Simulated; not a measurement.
Theory: DFT PBE, scalar-relativistic, plane waves, PAW. Settings: cutoff 420 eV, Γ-centred meshes spaced at most about 0.3 Å⁻¹ (2π included), Gaussian smearing. No spin polarisation.

These are static total energies at zero pressure.

Problem. Order these relaxed structures of ZnCd₂S₃ by energy, lowest first, with the energy over the lowest of them.
A. Space group I-4m2 (No. 119), tetragonal, a = 4.055 Å, c = 17.464 Å. Zn is surrounded by 4 S at 2.39 Å; Cd is surrounded by 4 S at 2.55 Å; S on a site of symmetry -4m2 is surrounded by 4 Cd at 2.55 Å; around S on a site of symmetry 2mm lie 2 Zn at 2.39 Å and 2 Cd at 2.55 Å.
B. Space group P6_3mc (No. 186), hexagonal, a = 4.068 Å, c = 20.103 Å. Zn has 4 S at 2.35–2.45 Å; Cd on its first site is surrounded by 4 S at 2.53–2.55 Å; Cd on its second site is surrounded by 4 S at 2.54–2.56 Å; S on its first site is surrounded by 4 Cd at 2.54–2.55 Å; 2 more sites not described.
C. Space group Cmc2_1 (No. 36), orthorhombic, a = 12.236 Å, b = 7.066 Å, c = 6.633 Å. Zn has 4 S at 2.36–2.37 Å; around Cd lie 4 S at 2.56–2.57 Å; around S on a site of symmetry 1 lie 1 Zn at 2.36 Å and 3 Cd at 2.56–2.57 Å; S on a site of symmetry m is surrounded by 2 Zn at 2.36–2.37 Å and 2 Cd at 2.56 Å.

Solution. C (0 meV/atom), A (11 meV/atom), B (23 meV/atom). Counting S atoms around Cd and Zn (those within 1.25 times the shortest such distance or 1.15 times the sum of covalent radii): C has Zn 4, Cd 4; A has Zn 4, Cd 4; B has Zn 4, Cd 4. All come from invented guesses. Shaken at random and relaxed again, C came back.

Cells without such a test can be saddle points. Some candidate types were left out of the draw beforehand, so a known form may be missing.
